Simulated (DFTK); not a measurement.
# TiSe (Pm-3m) in DFTK: reference runs

Reference runs on TiSe: the cell as given.

Everything below comes from runs of DFTK 0.8.2. Logs are shortened: lines on timing, memory, paths and dates and some standing lists are left out, and cuts for length are marked.

### Step 1. Starting point

Symmetry: Pm-3m, No. 221, cubic system. Conventional cell: a = 3.403 Å, b = 3.403 Å, c = 3.403 Å, α = 90.00°, β = 90.00°, γ = 90.00°. Around Ti (site symmetry m-3m) lie 8 Se at 2.95 Å. Se (site symmetry m-3m) has 8 Ti at 2.95 Å as nearest neighbours.

The cell comes from a database or a generator and needn't be the stable form of this composition.

### Step 2. Single point, PBE

The input, run.jl:

```julia
using DFTK
using PseudoPotentialData
using Unitful, UnitfulAtomic
using LinearAlgebra, Printf
include("save.jl")
disable_threading()

# lattice vectors are the columns
lattice = austrip(1u"Å") * [    3.40340081            0.0            0.0;
                      0.0     3.40340081            0.0;
                      0.0            0.0     3.40340081]
symbols   = [:Ti, :Se]
positions = [[0.0, 0.0, 0.0],
             [0.5, 0.5, 0.5]]
pseudopotentials = PseudoFamily("dojo.nc.sr.pbe.v0_4_1.standard.upf")
elements = Dict(s => ElementPsp(s, pseudopotentials) for s in unique(symbols))
atoms    = [elements[s] for s in symbols]

build_model(lattice, positions; symmetries=true) =
    model_DFT(lattice, atoms, positions;
              functionals=PBE(),
              temperature=austrip(0.05u"eV"),
              smearing=Smearing.FermiDirac(),
              symmetries)
Ecut  = 43.0  # hartree
kgrid = [8, 8, 8]
tol   = 1e-6
to_GPa = ustrip(uconvert(u"GPa", 1u"hartree/bohr^3"))

model = build_model(lattice, positions)
basis = PlaneWaveBasis(model; Ecut, kgrid)
display(basis)
scfres = self_consistent_field(basis;
                               tol,
                               nbandsalg=AdaptiveBands(model; n_bands_converge=19))
display(scfres.energies)
@printf "Fermi level: %.6f eV\n" ustrip(auconvert(u"eV", something(scfres.εF, NaN)))
forces = compute_forces_cart(scfres)
println("Forces (eV/Å)")
for (s, f) in zip(symbols, forces)
    @printf "%-3s %12.6f %12.6f %12.6f\n" s ustrip.(auconvert.(u"eV/Å", f))...
end
stress = compute_stresses_cart(scfres)
println("Stress (GPa)")
display(round.(stress * to_GPa; digits=4))
println("Levels at the first k-point (eV): ", round.(ustrip.(auconvert.(u"eV", scfres.eigenvalues[1][1:scfres.n_bands_converge])); digits=4))
save_scf!(scfres; forces, stress)
```

Potentials or basis: dojo.nc.sr.pbe.v0_4_1.standard.upf (PBE).

Command:

```bash
$ julia --threads=1 run.jl  # save.jl only writes the numbers to a file and isn't shown; printed stress counts tension as positive; times include loading and compiling
```

The program printed:

```text
PlaneWaveBasis discretization:

    Ecut                 : 43.0 Ha
    fft_size             : (40, 40, 40), 64000 total points
    kgrid                : MonkhorstPack([8, 8, 8])
    num.   red. kpoints  : 512
    num. irred. kpoints  : 35

    Discretized Model(gga_x_pbe+gga_c_pbe, 3D):
        lattice (in Bohr)    : [6.4315    , 0         , 0         ]
                               [0         , 6.4315    , 0         ]
                               [0         , 0         , 6.4315    ]
        unit cell volume     : 266.03 Bohr³

        atoms                : SeTi
        pseudopot. family    : PseudoFamily("dojo.nc.sr.pbe.v0_4_1.standard.upf")

        num. electrons       : 28
        spin polarization    : none
        temperature          : 0.0018375 Ha
        smearing             : DFTK.Smearing.FermiDirac()

        terms                : Kinetic()
                               AtomicLocal()
                               AtomicNonlocal()
                               Ewald(nothing)
                               PspCorrection()
                               Hartree()
                               Xc(gga_x_pbe, gga_c_pbe)
                               Entropy()
n     Energy            log10(ΔE)   log10(Δρ)   Diag   Δtime
---   ---------------   ---------   ---------   ----   ------
  1   -180.6307950555                   -0.86    6.0    5.65s
  2   -180.6362671775       -2.26       -1.06    1.0    2.10s
  3   -180.6406435802       -2.36       -1.38    3.0    3.32s
  4   -180.6414471709       -3.09       -1.97    2.0    2.14s
  5   -180.6414633927       -4.79       -2.20    1.1    1.90s
  6   -180.6414774576       -4.85       -2.61    2.1    2.16s
  7   -180.6414787846       -5.88       -2.94    1.5    2.02s
  8   -180.6414791330       -6.46       -3.42    2.1    2.17s
  9   -180.6414792027       -7.16       -3.82    2.4    2.25s
 10   -180.6414792070       -8.37       -4.45    2.1    1.74s
 11   -180.6414792081       -8.95       -4.79    2.8    2.36s
 12   -180.6414792082       -9.81       -5.09    1.7    2.25s
 13   -180.6414792083      -10.30       -5.49    1.5    2.00s
 14   -180.6414792083      -10.71       -6.07    2.3    2.20s
Energy breakdown (in Ha):
    Kinetic             101.9608173
    AtomicLocal         -133.3112019
    AtomicNonlocal      -52.6758998
    Ewald               -112.1716109
    PspCorrection       4.6536044
    Hartree             43.8199657
    Xc                  -32.9168848
    Entropy             -0.0002692

    total               -180.641479208293
Fermi level: 8.088468 eV
Forces (eV/Å)
Ti     -0.000000    -0.000000    -0.000000
Se     -0.000000    -0.000000    -0.000000
Stress (GPa)
3×3 StaticArraysCore.SMatrix{3, 3, Float64, 9} with indices SOneTo(3)×SOneTo(3):
 14.2618   0.0      0.0
  0.0     14.2618  -0.0
  0.0     -0.0     14.2618
Levels at the first k-point (eV): [-49.6476, -40.3061, -40.3061, -40.3041, -40.3041, -40.3041, -25.8535, -25.8535, -25.8535, -6.7232, 6.3939, 6.3939, 6.3939, 6.7408, 6.7408, 9.0891, 9.0891, 9.0891, 9.4317]
```

Run time: 67 s. Hardware: 1 thread of AMD EPYC 9R45 (Zen 5), shared host; peak memory 1.8 GiB.

What came out:

| Property | Result |
| --- | --- |
| Free energy | -4915.5051 eV |
| Pressure | -14.3 GPa |
| Band gap on the k mesh | none (metal or under the smearing width) |

Levels at points of the mesh, in eV from the Fermi level:
```
              k point  band 10  band 11  band 12  band 13  band 14  band 15  band 16  band 17  band 18  band 19
   (0.00, 0.00, 0.00)   -14.81    -1.69    -1.69    -1.69    -1.35    -1.35     1.00     1.00     1.00     1.34
  (-0.50, 0.00, 0.00)   -13.80    -6.87    -2.24    -2.24    -0.75     1.13     1.47     2.61     2.61     4.01
 (-0.50, -0.50, 0.00)   -13.20    -5.21    -5.21    -1.51    -0.39     0.24     0.24     0.50     1.61     3.21
(-0.50, -0.50, -0.50)   -12.34    -5.25    -5.25    -5.25     1.66     1.66     2.26     2.26     2.26     2.74
```
